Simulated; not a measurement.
## Structure relaxation of ZnW3

Level of theory: DFT r2SCAN, scalar-relativistic, plane waves, PAW. Cutoff 500 eV, Γ-centred k mesh, Gaussian smearing, no spin polarisation in the final step.

The start puts ZnW3 on the ReO3 structure type (Pm-3m, No. 221), with Zn in place of Re, W in place of O, at a guessed volume.

```
CELL_PARAMETERS angstrom
4.28113 0.00000 0.00000
0.00000 4.28113 0.00000
0.00000 0.00000 4.28113
ATOMIC_POSITIONS crystal
Zn 0.00000 0.00000 0.00000
W 0.50000 0.00000 0.00000
W 0.00000 0.50000 0.00000
W 0.00000 0.00000 0.50000
```

Cell and atoms relax at zero pressure; the relaxation can't lower the symmetry of the start. After a coarse first stage the cell is made exact in the group found at 0.06 Å.

The zero of energy is the elements' standard structures at the same level; no fitted shifts are applied.

Task: Describe the relaxed structure.

Result: It keeps Pm-3m (No. 221). The result has the ReO3 structure. Conventional cell: a = 4.542 Å. Zn is coordinated by 6 W at 2.27 Å; around W lie 2 Zn at 2.27 Å.

```
Zn W
1.0
     4.54186    0.00000    0.00000
     0.00000    4.54186    0.00000
     0.00000    0.00000    4.54186
Zn W
1 3
Direct
  0.00000 0.00000 0.00000
  0.50000 0.00000 0.00000
  0.00000 0.50000 0.00000
  0.00000 0.00000 0.50000
```

Task: What are its volume, energy, density and gap?

Result: The volume per atom is 23.42 Å³, the density is 10.93 g/cm³ and the energy over the elements is 3.43 eV/atom. The gap on the 10×10×10 mesh is 0 eV (a metal).

The final run used a 10×10×10 mesh on its 4-atom cell and 0.10 eV smearing. For metals, differences of a few meV/atom aren't resolved. Spin–orbit coupling is left out. Symmetry constrained the relaxation, so the result can be a saddle point.

Cost: 3 runs of about 1.4 core-minutes in all, on Arm Neoverse V1 (shared hosts).